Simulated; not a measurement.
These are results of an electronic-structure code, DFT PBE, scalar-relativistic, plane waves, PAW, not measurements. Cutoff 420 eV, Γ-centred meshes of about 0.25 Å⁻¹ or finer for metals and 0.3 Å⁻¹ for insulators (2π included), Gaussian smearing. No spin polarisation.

Temperature and zero-point effects are left out.

Two relaxed structures of Sc₂SiF₂:

1.

```cif
data_structure
_symmetry_space_group_name_H-M 'P-3m1'
_symmetry_Int_Tables_number 164
_cell_length_a 3.7500
_cell_length_b 3.7500
_cell_length_c 6.3779
_cell_angle_alpha 90.000
_cell_angle_beta 90.000
_cell_angle_gamma 120.000
_cell_volume 77.67
loop_
_atom_site_label
_atom_site_type_symbol
_atom_site_symmetry_multiplicity
_atom_site_Wyckoff_symbol
_atom_site_fract_x
_atom_site_fract_y
_atom_site_fract_z
_atom_site_occupancy
Sc1 Sc 2 d 0.66667 0.33333 0.75141 1
Si1 Si 1 a 0.00000 0.00000 0.00000 1
F1 F 2 d 0.66667 0.33333 0.39729 1
```

2.

```cif
data_structure
_symmetry_space_group_name_H-M 'P6_3/mmc'
_symmetry_Int_Tables_number 194
_cell_length_a 3.7367
_cell_length_b 3.7367
_cell_length_c 12.9995
_cell_angle_alpha 90.000
_cell_angle_beta 90.000
_cell_angle_gamma 120.000
_cell_volume 157.19
loop_
_atom_site_label
_atom_site_type_symbol
_atom_site_symmetry_multiplicity
_atom_site_Wyckoff_symbol
_atom_site_fract_x
_atom_site_fract_y
_atom_site_fract_z
_atom_site_occupancy
Sc1 Sc 4 f 0.66667 0.33333 0.87630 1
Si1 Si 2 b 0.00000 0.00000 0.25000 1
F1 F 4 f 0.66667 0.33333 0.05391 1
```

Problem. Which would you expect to be lower, and how large is the difference?

Solution. Cell 1 is lower, by 25 meV/atom. Cell 1 has space group P-3m1 (No. 164), 15.5 Å³/atom and no gap on its mesh; cell 2 has space group P6_3/mmc (No. 194), 15.7 Å³/atom and no gap. In cell 1, Sc is surrounded by 4 F at 2.26–2.36 Å and 3 Si at 2.68 Å; around Si lie 6 Sc at 2.68 Å; F is surrounded by 4 Sc at 2.26–2.36 Å and 3 F at 2.53 Å. In cell 2, Sc has 4 F at 2.31–2.34 Å and 3 Si at 2.71 Å; Si is surrounded by 6 Sc at 2.71 Å; around F lie 4 Sc at 2.31–2.34 Å and 3 F at 2.57 Å. Both come from trial cells of a structure search, whose lowest cell (Immm, 14.4 Å³/atom) lies 28 meV/atom below the lower of the two.

The zero gap of P-3m1, P6_3/mmc may come from the functional, which often closes small gaps, or the cell may be a true semimetal. Trial moments fell under 0.15 μB along the way in P-3m1 and P6_3/mmc; another start might hold them. With atoms moved at random, cell 2 came back. Cell 1 had no clear such test and can be a saddle point. Some types were kept out of the candidates beforehand, so the set may lack a known form.

Wall times with 5 to 10 atoms in the input, where recorded: PBE single point (4 runs), 12 to 33 s each; PBE cell relaxation (3 runs), 82 s to 3.6 min each. They ran on one thread of Arm Neoverse V2. Launch command: `dft run input.yaml --threads 1 --pin off --max-ram 2560MiB --backend cpu --events-out ev --progress --plain --runs-dir out`. Each time covers all that its run computed. The hosts were shared with other jobs. The program was a development build.
